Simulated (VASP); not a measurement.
# Sb: free atom by spin multiplicity

Sb, atom in box, 1 atom in the cell. RPBE, fixed spin multiplicity; PAW potentials Sb (PBE set).

Vacuum (Å): 15.

## Input

INCAR.step1:
```
SYSTEM = Sb
ALGO = All ; EDIFF = 1E-5
ENCUT = 700 ; GGA = RP
ISMEAR = 0 ; ISPIN = 2
ISYM = 0 ; LASPH = .True.
LCHARG = .False. ; LMAXMIX = 4
LORBIT = 11 ; LREAL = .False.
LWAVE = .False. ; MAGMOM = 1
NBANDS = 12 ; NELM = 70
NUPDOWN = 1 ; PREC = Accurate
SIGMA = 0.002
```

INCAR.step2, as INCAR.step1 but for:
```
- MAGMOM = 1
- NUPDOWN = 1
+ MAGMOM = 3
+ NUPDOWN = 3
```

INCAR.step3 changes the same tags again: MAGMOM = 5; NUPDOWN = 5.

KPOINTS:
```
k-points
0
Gamma
  1 1 1
```

POSCAR:
```
Sb
1.0
   15.0000000000      0.0000000000      0.0000000000
    0.0000000000     15.3000000000      0.0000000000
    0.0000000000      0.0000000000     15.6000000000
Sb
1
Direct
    0.5000000000      0.5000000000      0.5000000000
```

Commands (each step's output is kept before the next begins):
```
cat potpaw_PBE.64/Sb/POTCAR > POTCAR
cp INCAR.step1 INCAR
mpirun -np 4 vasp_gam > vasp.out
rm WAVECAR CHG
cp INCAR.step2 INCAR
mpirun -np 4 vasp_gam > vasp.out
rm WAVECAR CHG
cp INCAR.step3 INCAR
mpirun -np 4 vasp_gam > vasp.out
```

## Result

- Unpaired electrons plus one, at the lowest energy: 4
- Energy of the lowest multiplicity (eV, against VASP's reference atom): -1.53

Energy by multiplicity:

| Unpaired electrons plus one | Energy (eV) | Whole occupations |
|---|---|---|
| 2 | 0.578 | yes |
| 4 | 0.000 | yes |
| 6 | 11.868 | yes |

Limits: A fixed number of unpaired electrons doesn't make a pure spin state.

VASP 6.6.1 took 356 s on 4 cores (Intel Xeon 6975P-C (Granite Rapids)), a shared host.
